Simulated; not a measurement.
Space group P3m1 (No. 156). a = 3.920 Å, b = 3.920 Å, c = 12.961 Å, α = 90.00°, β = 90.00°, γ = 120.00°
```csv
atom,site,symmetry,x,y,z
Zn,1b,3m.,0.3333,0.6667,0.5027
Zn,1c,3m.,0.6667,0.3333,0.2620
Zn,1c,3m.,0.6667,0.3333,0.7428
Cd,1b,3m.,0.3333,0.6667,0.0064
S,1b,3m.,0.3333,0.6667,0.2032
S,1b,3m.,0.3333,0.6667,0.6848
S,1c,3m.,0.6667,0.3333,0.4440
S,1c,3m.,0.6667,0.3333,0.9242
```

Equation of state of this Zn$_{3}$CdS$_{4}$ structure (not necessarily the ground state), with shape and atoms relaxed at each volume where symmetry leaves them free. All numbers below come from DFT PBE, scalar-relativistic, plane waves, PAW.

Plane waves to 420 eV, a k mesh through Γ of 12×12×2 on the computed 8-atom cell and Gaussian smearing (0.02 eV); no spin polarisation.

```csv
V (Å³/atom),E − E(largest V) (meV/atom),P (GPa),gap on mesh (eV)
18.974,40.93,10.69,1.86
19.620,4.75,7.33,1.77
20.267,-18.91,4.47,1.69
20.914,-31.94,2.05,1.61
21.561,-35.95,-0.01,1.53
22.208,-32.27,-1.77,1.44
22.855,-22.07,-3.25,1.37
23.717,0.00,-4.89,1.27
```

**Question.** Fit a third-order Birch–Murnaghan equation, E = E0 + (9V0B0/16)·[(x − 1)³B0' + (x − 1)²(6 − 4x)] with x = (V0/V)^(2/3), to E(V).

**Answer.** V0 = 21.56 Å³/atom, B0 = 63 GPa, B0' = 4.4.

The cell was found from a structure generator's guess, not taken from experiment.

Timing: one of the runs behind this, the PBE cell relaxation (8 atoms in its input), needed 15 s of wall time on 4 threads of AMD EPYC 7R43 (Zen 3), with a peak memory of 0.68 GiB. Command: `dft run input.yaml --threads 4 --pin off --max-ram 8192MiB --backend cpu --events-out ev --progress --plain --runs-dir out`. The host was shared with other jobs. The program was a development build.
